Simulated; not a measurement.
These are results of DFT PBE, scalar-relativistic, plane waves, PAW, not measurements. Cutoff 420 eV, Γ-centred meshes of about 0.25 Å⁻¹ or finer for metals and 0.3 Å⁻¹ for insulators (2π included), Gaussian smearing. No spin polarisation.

These are static total energies at zero pressure.

Compare these two cells of SrZr5O, each relaxed at this level.

A.

```yaml
crystal:
  lattice:
    - [3.77088, 0.00000, 0.00000]
    - [0.00000, 3.77088, 0.00000]
    - [0.00000, 0.00000, 10.83010]
  atoms:
    - { symbol: Sr, position: [0.00000, 0.00000, 0.00000] }
    - { symbol: Zr, position: [0.50000, 0.50000, 0.79426] }
    - { symbol: Zr, position: [0.50000, 0.50000, 0.20574] }
    - { symbol: Zr, position: [0.00000, 0.00000, 0.35670] }
    - { symbol: Zr, position: [0.50000, 0.50000, 0.50000] }
    - { symbol: Zr, position: [0.00000, 0.00000, 0.64330] }
    - { symbol: O, position: [0.50000, 0.50000, 0.00000] }
```

B.

```yaml
crystal:
  lattice:
    - [3.77743, 0.00000, 0.00000]
    - [0.00000, 3.77743, 0.00000]
    - [0.00000, 0.00000, 21.35995]
  atoms:
    - { symbol: Sr, position: [0.00000, 0.50000, 0.05953] }
    - { symbol: Sr, position: [0.50000, 0.00000, 0.94047] }
    - { symbol: Zr, position: [0.00000, 0.50000, 0.53726] }
    - { symbol: Zr, position: [0.50000, 0.00000, 0.46274] }
    - { symbol: Zr, position: [0.50000, 0.00000, 0.16521] }
    - { symbol: Zr, position: [0.00000, 0.50000, 0.83479] }
    - { symbol: Zr, position: [0.00000, 0.50000, 0.24050] }
    - { symbol: Zr, position: [0.50000, 0.00000, 0.75950] }
    - { symbol: Zr, position: [0.00000, 0.50000, 0.68590] }
    - { symbol: Zr, position: [0.50000, 0.00000, 0.61286] }
    - { symbol: Zr, position: [0.50000, 0.00000, 0.31410] }
    - { symbol: Zr, position: [0.00000, 0.50000, 0.38714] }
    - { symbol: O, position: [0.50000, 0.00000, 0.06282] }
    - { symbol: O, position: [0.00000, 0.50000, 0.93718] }
```

Question: Which is lower in energy, and by how much?

Answer: B is lower, by 51 meV/atom. A has space group P4/mmm (No. 123), 22.0 Å³/atom and no gap on its mesh; B has space group P4/nmm (No. 129), 21.8 Å³/atom and no gap. In A, Sr has 4 O at 2.67 Å, 8 Zr at 3.47 Å, 4 Sr at 3.77 Å and 2 Zr at 3.86 Å; around Zr on a site of symmetry 4mm lie 1 O at 2.23 Å, 5 Zr at 3.13–3.19 Å, 4 Sr at 3.47 Å and 4 Zr at 3.77 Å; around O lie 2 Zr at 2.23 Å and 4 Sr at 2.67 Å; 2 more sites not described. In B, Sr is surrounded by 5 O at 2.61–2.67 Å, 4 Zr at 3.50 Å, 8 Sr at 3.69–3.78 Å and 1 Zr at 3.87 Å; Zr on its first site has 10 Zr at 3.11–3.21 Å and 4 Zr at 3.78 Å; O has 1 Zr at 2.19 Å and 5 Sr at 2.61–2.67 Å; 4 more sites not described. Both come from trial cells of a structure search.

Trial moments fell under 0.15 μB along the way in P4/mmm and P4/nmm; another start might hold them. With atoms moved at random, A and B came back.

Wall times with 7 to 14 atoms in the input, where recorded: PBE single point (2 runs), 41 s to 2.2 min each; PBE cell relaxation (2 runs), 2.6 to 21 min each. They ran on one thread of Intel Xeon at 2.5 GHz (Skylake/Cascade Lake). Launch command: `dft run input.yaml --threads 1 --pin off --max-ram 2560MiB --backend cpu --events-out ev --progress --plain --runs-dir out`. This isn't a like-for-like benchmark. The hosts were shared, and the program was a development build.
